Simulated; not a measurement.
Surface calculation: diamond C (111), 6 layers

The slab is cut from the diamond crystal, which needn't be the stable phase, as relaxed on PAW files (5.70 Å³/atom), with 16 Å of vacuum and a dipole correction:

```
C
1.0
     2.52553    0.00000    0.00000
    -1.26276    2.18717    0.00000
     0.00000    0.00000   20.63970
C
6
Direct
  0.00000 0.00000 0.38760
  0.33333 0.66667 0.41258
  0.33333 0.66667 0.48751
  0.66667 0.33333 0.51249
  0.66667 0.33333 0.58742
  0.00000 0.00000 0.61240
```

Computed with an electronic-structure code; functional PBE, scalar-relativistic. Settings: a Γ-centred 14×14×1 k mesh, Fermi–Dirac smearing of 0.02 eV, no spin polarisation. Methods: LAPW: all electrons, basis error target 1 meV/atom; PAW: frozen-core files, cutoff 420 eV.

The bulk energy comes from a cell in the slab's orientation on a 14×14×5 mesh. The surface energy is (E(slab) − N·E(bulk))/2A at zero smearing, the mean of both faces; thin slabs carry quantum-size effects.

Real surfaces of this kind reconstruct, which a 1×1 cell forbids.

Problem. As cut, the LAPW slab lies 4.533 eV above 6 atoms of bulk. What surface energy is that?

Solution. Over two faces of 5.52 Å² it is 410.3 meV/Å², and times 16.02 J/m² per eV/Å² that gives γ = 6.574 J/m².

Problem. What do relaxation and the other method give, and what work function comes out?

Solution. 

```csv
method,γ as cut (J/m²),γ relaxed (J/m²),Φ as cut (eV)
LAPW,6.574,-0.863,5.93
PAW,6.572,-0.863,5.93
```

Problem. How do the spacings between the planes relax?

Solution. From the bottom face up: d12 -100.0 % of 0.516 Å, d23 +184.3 % of 1.547 Å, d34 -100.0 % of 0.516 Å, d45 +184.3 % of 1.547 Å, d56 -100.0 % of 0.516 Å.

Problem. Where do the band edges lie?

Solution. On the k mesh: gap 1.09 eV, valence top 4.99 eV below the vacuum level.

Problem. A 1s core hole is made on one atom of each kind in every 1×1 cell (PAW hole dataset, neutral cell, valence without spin). What does it cost by layer?

Solution. layer 1 284.57 eV, layer 2 284.57 eV, layer 3 284.56 eV. Shifts between layers mean more than the absolute values, and a whole layer of holes screens otherwise than one hole.

Timing: 7 timed runs behind this (inputs of 6 atoms) needed 1.2 to 53 s of wall time each (median 12 s), on 2 threads of Intel Xeon Platinum 8488C (Sapphire Rapids). Launch command: `dft run input.yaml --threads 2 --pin off --max-ram 4096MiB --backend cpu --events-out ev --progress --plain --runs-dir out`. The hosts were shared, and the program was a development build.
